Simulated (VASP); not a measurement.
# AlFe in VASP: relaxation of the atoms with PBE

Aim: the relaxation of the atoms of AlFe with PBE.

Program: VASP 6.6.1. These are calculated values, not measurements. Logs are shortened: lines on timing, memory, paths and dates and some standing lists are left out, and cuts for length are marked.

### Step 1. The slab as given

The cell holds a slab with vacuum, 8 atoms: a = 2.868 Å, b = 4.056 Å, c = 20.084 Å, α = 90.00°, β = 90.00°, γ = 90.00°.

The cell was built by a generator and needn't be a form met in nature.

### Step 2. Relaxation of the atoms, PBE

INCAR reads:

```
PREC = Accurate
ENCUT = 520
EDIFF = 1E-6
ISMEAR = 1
SIGMA = 0.1
LREAL = F
LASPH = T
NELM = 120
ALGO = Normal
ISIF = 2
LWAVE = F
LCHARG = F
LDIPOL = T
IDIPOL = 3
DIPOL = 0.5 0.5 0.500
GGA = PE
IBRION = 2
NSW = 90
EDIFFG = -0.01
KPAR = 2
```

KPOINTS reads:

```
regular mesh
0
Gamma
  13 10 1
```

POSCAR reads:

```
AlFe
1.0
    2.8682400000      0.0000000000      0.0000000000
    0.0000000000      4.0563038900      0.0000000000
    0.0000000000      0.0000000000     20.0844055900
Fe Al
4 4
Direct
    0.0000000000      0.0000000000      0.3485291100
    0.0000000000      0.5000000000      0.4495113800
    0.0000000000      0.0000000000      0.5504936500
    0.0000000000      0.5000000000      0.6514708900
    0.5000000000      0.5000000000      0.3485291100
    0.5000000000      0.0000000000      0.4495113800
    0.5000000000      0.5000000000      0.5504936500
    0.5000000000      0.0000000000      0.6514708900
```

Potentials or basis: VASP PAW PBE potentials, release 64 (Fe, Al).

On the command line:

```console
> cat potpaw_PBE.64/Fe/POTCAR potpaw_PBE.64/Al/POTCAR > POTCAR
> mpirun -np 2 vasp_std > vasp.out
```

OUTCAR:

```text
PREC = Accurate
   ENCUT = 520
   EDIFF = 1E-6
   ISMEAR = 1
   LREAL = F
   LASPH = T
   NELM = 120
   ISIF = 2
   GGA = PE
   IBRION = 2
   NSW = 90
   EDIFFG = -0.01

 ion  position               nearest neighbor table
   1  0.000  0.000  0.349-   5 2.48   5 2.48   5 2.48   5 2.48   6 2.48   6 2.48   2 2.87   2 2.87

   2  0.000  0.500  0.450-   6 2.48   6 2.48   6 2.48   6 2.48   5 2.48   5 2.48   7 2.48   7 2.48
                             1 2.87   1 2.87   3 2.87   3 2.87
   3  0.000  0.000  0.550-   8 2.48   8 2.48   7 2.48   7 2.48   7 2.48   7 2.48   6 2.48   6 2.48
                             4 2.87   4 2.87   2 2.87   2 2.87
   4  0.000  0.500  0.651-   7 2.48   7 2.48   8 2.48   8 2.48   8 2.48   8 2.48   3 2.87   3 2.87

   5  0.500  0.500  0.349-   1 2.48   1 2.48   1 2.48   1 2.48   2 2.48   2 2.48   6 2.87   6 2.87

   6  0.500  0.000  0.450-   2 2.48   2 2.48   2 2.48   2 2.48   1 2.48   1 2.48   3 2.48   3 2.48
                             5 2.87   5 2.87   7 2.87   7 2.87
   7  0.500  0.500  0.550-   4 2.48   4 2.48   3 2.48   3 2.48   3 2.48   3 2.48   2 2.48   2 2.48
                             8 2.87   8 2.87   6 2.87   6 2.87
   8  0.500  0.000  0.651-   3 2.48   3 2.48   4 2.48   4 2.48   4 2.48   4 2.48   7 2.87   7 2.87

  LATTYP: Found a simple orthorhombic cell.
 ALAT       =     2.8682400000
 B/A-ratio  =     1.4142135560
 C/A-ratio  =     7.0023448491

  Lattice vectors:

 A1 = (   2.8682400000,   0.0000000000,   0.0000000000)
 A2 = (   0.0000000000,   4.0563038900,   0.0000000000)
 A3 = (   0.0000000000,   0.0000000000,  20.0844055900)

Analysis of symmetry for initial positions (statically):
=====================================================================
 Subroutine PRICEL returns:
 Original cell was already a primitive cell.

 Routine SETGRP: Setting up the symmetry group for a
 simple orthorhombic supercell.

 Subroutine GETGRP returns: Found  8 space group operations
 (whereof  4 operations were pure point group operations)
 out of a pool of  8 trial point group operations.

The static configuration has the point symmetry C_2v.
 The point group associated with its full space group is D_2h.

Analysis of symmetry for dynamics (positions and initial velocities):
=====================================================================
 Subroutine PRICEL returns:
 Original cell was already a primitive cell.

 Routine SETGRP: Setting up the symmetry group for a
 simple orthorhombic supercell.

 Subroutine GETGRP returns: Found  8 space group operations
 (whereof  4 operations were pure point group operations)
 out of a pool of  8 trial point group operations.

The dynamic configuration has the point symmetry C_2v.
 The point group associated with its full space group is D_2h.

 Subroutine INISYM returns: Found  8 space group operations
 (whereof  4 operations are pure point group operations),
 and found     1 'primitive' translations

----------------------------------------------------------------------------------------

                                     Primitive cell

  volume of cell :     233.6711

  direct lattice vectors                    reciprocal lattice vectors
     2.868240000  0.000000000  0.000000000     0.348645859  0.000000000  0.000000000
     0.000000000  4.056303890  0.000000000     0.000000000  0.246529853  0.000000000
     0.000000000  0.000000000 20.084405590     0.000000000  0.000000000  0.049789873

  length of vectors
     2.868240000  4.056303890 20.084405590     0.348645859  0.246529853  0.049789873

  position of ions in fractional coordinates (direct lattice)
     0.000000000  0.000000000  0.348529110
     0.000000000  0.500000000  0.449511380
     0.000000000  0.000000000  0.550493650
     0.000000000  0.500000000  0.651470890
     0.500000000  0.500000000  0.348529110
     0.500000000  0.000000000  0.449511380
     0.500000000  0.500000000  0.550493650
     0.500000000  0.000000000  0.651470890

  ion indices of the primitive-cell ions
   primitive index   ion index
                 1           1
                 2           2
                 3           3
                 4           4
                 5           5
                 6           6
                 7           7
                 8           8

----------------------------------------------------------------------------------------

 KPOINTS: regular mesh

Automatic generation of k-mesh.
 Grid dimensions read from file:
 generate k-points for:   13   10    1

 Generating k-lattice:

  Cartesian coordinates                     Fractional coordinates (reciprocal lattice)
     0.026818912  0.000000000  0.000000000     0.076923077  0.000000000  0.000000000
     0.000000000  0.024652985  0.000000000     0.000000000  0.100000000  0.000000000
     0.000000000  0.000000000  0.049789873     0.000000000  0.000000000  1.000000000

  Length of vectors
     0.026818912  0.024652985  0.049789873

  Shift w.r.t. Gamma in fractional coordinates (k-lattice)
     0.000000000  0.000000000  0.000000000

 Subroutine IBZKPT returns following result:
 ===========================================

 Found     42 irreducible k-points:

 Following reciprocal coordinates:
            Coordinates               Weight
  0.000000  0.000000  0.000000      1.000000
  0.076923  0.000000  0.000000      2.000000
  0.153846  0.000000  0.000000      2.000000
  0.230769  0.000000  0.000000      2.000000
  0.307692  0.000000  0.000000      2.000000
  0.384615  0.000000  0.000000      2.000000
[... 16 lines left out ...]
  0.076923  0.300000  0.000000      4.000000
  0.153846  0.300000  0.000000      4.000000
 [... further k-points ...]
   k-points           NKPTS =     42   k-points in BZ     NKDIM =     42   number of bands    NBANDS=     27
   number of dos      NEDOS =    301   number of ions     NIONS =      8
   total plane-waves  NPLWV = 108000
   dimension x,y,z NGX =    24 NGY =   30 NGZ =  150
   dimension x,y,z NGXF=    48 NGYF=   60 NGZF=  300
   ions per type =               4   4
   NGX,Y,Z   is equivalent  to a cutoff of  13.91, 12.30, 12.42 a.u.
   NGXF,Y,Z  is equivalent  to a cutoff of  27.82, 24.59, 24.83 a.u.
 SYSTEM =  unknown system
   PREC   = accura    normal or accurate (medium, high low for compatibility)
   ISTART =      0    job   : 0-new  1-cont  2-samecut
   ICHARG =      2    charge: 1-file 2-atom 10-const
   ISPIN  =      1    spin polarized calculation?
   LNONCOLLINEAR =      F non collinear calculations
   LSORBIT =      F    spin-orbit coupling
   LASPH  =      T    aspherical Exc in radial PAW
   ENCUT  =  520.0 eV  38.22 Ry    6.18 a.u.   5.33  7.54 37.34*2*pi/ulx,y,z
   NELM   =    120;   NELMIN=  2; NELMDL= -5     # of ELM steps
   EDIFF  = 0.1E-05   stopping-criterion for ELM
   LREAL  =      F    real-space projection
   EDIFFG = -.1E-01   stopping-criterion for IOM
   NSW    =     90    number of steps for IOM
   IBRION =      2    ionic relax: 0-MD 1-quasi-New 2-CG
   NFREE  =      1    steps in history (QN), initial steepest desc. (CG)
   ISIF   =      2    stress and relaxation
   ISYM   =      2    0-nonsym 1-usesym 2-fastsym
   POTIM  = 0.5000    time-step for ionic-motion
   TEBEG  =    0.0;   TEEND  =   0.0 temperature during run
   PSTRESS=    0.0 pullay stress
   NELECT =      44.0000    total number of electrons
   NUPDOWN=      -1.0000    fix difference up-down
   EMIN   =  10.00;   EMAX   =-10.00  energy-range for DOS
   EFERMI =   0.00;   METHOD = LEGACY
   ISMEAR =     1;   SIGMA  =   0.10  broadening in eV -4-tet -1-fermi 0-gaus
   EFERMI_NEDOS =   21; number of points for ismear=-14 and -15
   IALGO  =     38    algorithm
   IMIX   =      4    mixing-type and parameters
     AMIX     =   0.40;   BMIX     =  1.00
     AMIX_MAG =   1.60;   BMIX_MAG =  1.00
  volume/ion in A,a.u.               =      29.21       197.11
  Fermi-wavevector in a.u.,A,eV,Ry     =   0.938334  1.773194 11.979528  0.880470
  Thomas-Fermi vector in A             =   2.065535
   LORBIT       =      0    0 simple, 1 ext, 2 COOP (PROOUT), +10 PAW based schemes
   GGA     = PE    functional components
   LHFCALC =     F    Hartree Fock is set to
   AEXX    =    0.0000 exact exchange contribution
   IVDW    =     0    specifies the selected vdW correction
   LEPSILON=     F    determine dielectric tensor
   LRPA    =     F    only Hartree local field effects (RPA)
 conjugate gradient relaxation of ions
 non-spin polarized calculation
 Methfessel and Paxton  Order N= 1 SIGMA  =   0.10
  energy-cutoff  :      520.00
  volume of cell :      233.67
 maximum number of plane-waves:      6335
 NGX is ok and might be reduce to    24
   NGX = 11   NGY = 15   NGZ = 75

--------------------------------------- Ionic step        1  -------------------------------------------

 number of electron      43.9999985 magnetization

 Free energy of the ion-electron system (eV)
  ---------------------------------------------------
  ext. energy  EPLUGINS =         0.00000000
  ---------------------------------------------------
  free energy    TOTEN  =       -47.02726465 eV

  energy without entropy =      -47.02417131  energy(sigma->0) =      -47.02623354

------------------------ aborting loop because EDIFF is reached ----------------------------------------

  FORCE on cell =-STRESS in cart. coord.  units (eV):
  Direction    XX          YY          ZZ          XY          YZ          ZX
  --------------------------------------------------------------------------------------
  -------------------------------------------------------------------------------------
  Total       -3.9311145     -3.4527346     -0.4129512      0.0000000      0.0000000      0.0000000
  in kB      -26.9538817    -23.6738465     -2.8314207      0.0000000      0.0000000      0.0000000
  external PRESSURE =     -17.8197163 kB  Pullay stress =       0.0000000 kB
[... 107 lines left out ...]
  FREE ENERGIE OF THE ION-ELECTRON SYSTEM (eV)
  ---------------------------------------------------
  free  energy   TOTEN  =       -47.0422719204 eV

  energy  without entropy=      -47.0385088986  energy(sigma->0) =      -47.04101758

[... ionic steps 4 to 8 ...]

--------------------------------------- Ionic step        9  -------------------------------------------

 number of electron      43.9999975 magnetization

------------------------ aborting loop because EDIFF is reached ----------------------------------------

  FORCE on cell =-STRESS in cart. coord.  units (eV):
  Direction    XX          YY          ZZ          XY          YZ          ZX
  --------------------------------------------------------------------------------------
  -------------------------------------------------------------------------------------
  Total       -4.1602863     -3.2860019      0.0959076      0.0000000      0.0000000      0.0000000
  in kB      -28.5252099    -22.5306355      0.6575955      0.0000000      0.0000000      0.0000000
  external PRESSURE =     -16.7994166 kB  Pullay stress =       0.0000000 kB
[... 69 lines left out ...]
  energy  without entropy=      -47.0443480844  energy(sigma->0) =      -47.04766974

--------------------------------------- Ionic step       11  -------------------------------------------

 number of electron      43.9999975 magnetization

 dipolmoment           0.000000      0.000000     -0.000690 electrons x Angstroem

 Free energy of the ion-electron system (eV)
  ---------------------------------------------------
  ext. energy  EPLUGINS =         0.00000000
  ---------------------------------------------------
  free energy    TOTEN  =       -47.04937766 eV

  energy without entropy =      -47.04447358  energy(sigma->0) =      -47.04774296

 E-fermi :   0.5582     XC(G=0):  -5.9506

 val. band max:        0.5444801124   @ k =   0.0000   0.1000   0.0000
 cond. band min:       0.5587461870   @ k =   0.2308   0.3000   0.0000
 fundamental gap:      0.0142660746
 Fermi energy:         0.5581536121

 k-point     1 :       0.0000    0.0000    0.0000
  band No.  band energies     occupation
      1      -9.3233      2.00000
      2      -7.9562      2.00000
      3      -6.1528      2.00000
      4      -4.4934      2.00000
      5      -2.1869      2.00000
      6      -1.9281      2.00000
[... 709 lines left out ...]
     26       1.1291     -0.00000
     27       2.2358     -0.00000

 [... further k-points ...]

------------------------ aborting loop because EDIFF is reached ----------------------------------------

 vacuum level on the upper side and lower side of the slab       (xc-potential included)        -0.164        -0.153

  FORCE on cell =-STRESS in cart. coord.  units (eV):
  Direction    XX          YY          ZZ          XY          YZ          ZX
  --------------------------------------------------------------------------------------
  -------------------------------------------------------------------------------------
  Total       -4.1794106     -3.2944682      0.0625668      0.0000000      0.0000000      0.0000000
  in kB      -28.6563366    -22.5886849      0.4289921      0.0000000      0.0000000      0.0000000
  external PRESSURE =     -16.9386765 kB  Pullay stress =       0.0000000 kB

 VOLUME and BASIS-vectors are now :
 -----------------------------------------------------------------------------
  energy-cutoff  :      520.00
  volume of cell :      233.67
      direct lattice vectors                 reciprocal lattice vectors
     2.868240000  0.000000000  0.000000000     0.348645859  0.000000000  0.000000000
     0.000000000  4.056303890  0.000000000     0.000000000  0.246529853  0.000000000
     0.000000000  0.000000000 20.084405590     0.000000000  0.000000000  0.049789873
[... 14 lines left out ...]
  FREE ENERGIE OF THE ION-ELECTRON SYSTEM (eV)
  ---------------------------------------------------
  free  energy   TOTEN  =       -47.0493776561 eV

  energy  without entropy=      -47.0444735790  energy(sigma->0) =      -47.04774296

 reached required accuracy - stopping structural energy minimisation

 vacuum level on the upper side and lower side of the slab         5.078         5.090
```

Wall time 12 min (2 MPI ranks of AMD EPYC 9R45 (Zen 5), shared host); peak memory 0.45 GiB.

Results:

```
Free energy                  : -47.0494 eV
Energy gained by relaxing    : 2.8 meV/atom
Ionic steps                  : 11
Largest force after relaxing : 0.005 eV/Å
Band gap on the k mesh       : none (metal or under the smearing width)
```

Forces on the atoms (eV/Å):
```
Fe   0.000  0.000 -0.005
Fe   0.000  0.000 -0.002
Fe   0.000  0.000  0.002
Fe   0.000  0.000  0.005
Al   0.000  0.000 -0.004
Al   0.000  0.000  0.002
Al   0.000  0.000 -0.002
Al   0.000  0.000  0.004
```

The path:
| step | energy change (eV) | largest force (eV/Å) | pressure (GPa) |
| --- | --- | --- | --- |
| 1 | 0.0000 | 0.2209 | -1.78 |
| 2 | -0.0100 | 0.1630 | -1.78 |
| 3 | -0.0150 | 0.1133 | -1.75 |
| 4 | -0.0171 | 0.0618 | -1.69 |
| 5 | -0.0175 | 0.1005 | -1.68 |
| 6 | -0.0190 | 0.0746 | -1.69 |
| 7 | -0.0216 | 0.0193 | -1.71 |
| 8 | -0.0219 | 0.0296 | -1.70 |
| 9 | -0.0220 | 0.0203 | -1.68 |
| 10 | -0.0221 | 0.0146 | -1.65 |
| 11 | -0.0221 | 0.0049 | -1.69 |

Final structure:
```cif
data_structure
_symmetry_space_group_name_H-M 'P 1'
_symmetry_Int_Tables_number 1
_cell_length_a 2.8682
_cell_length_b 4.0563
_cell_length_c 20.0844
_cell_angle_alpha 90.000
_cell_angle_beta 90.000
_cell_angle_gamma 90.000
_cell_volume 233.67
loop_
_atom_site_label
_atom_site_type_symbol
_atom_site_fract_x
_atom_site_fract_y
_atom_site_fract_z
_atom_site_occupancy
Fe1 Fe 0.00000 0.00000 0.35159 1
Fe2 Fe 0.00000 0.50000 0.44872 1
Fe3 Fe 0.00000 0.00000 0.55128 1
Fe4 Fe 0.00000 0.50000 0.64841 1
Al1 Al 0.50000 0.50000 0.34573 1
Al2 Al 0.50000 0.00000 0.45117 1
Al3 Al 0.50000 0.50000 0.54884 1
Al4 Al 0.50000 0.00000 0.65427 1
```

Levels at points of the mesh, in eV from the Fermi level:
```
           k point  band 18  band 19  band 20  band 21  band 22  band 23  band 24  band 25  band 26  band 27
(0.00, 0.00, 0.00)    -0.36    -0.34    -0.09    -0.07    -0.04    -0.03     0.02     0.09     0.11     1.55
(0.00, 0.50, 0.00)    -0.73    -0.45    -0.45     0.01     0.01     0.21     0.21     0.22     0.22     1.65
```

Spin polarisation is off, so any magnetic state and its effect on volume and gap are missing.
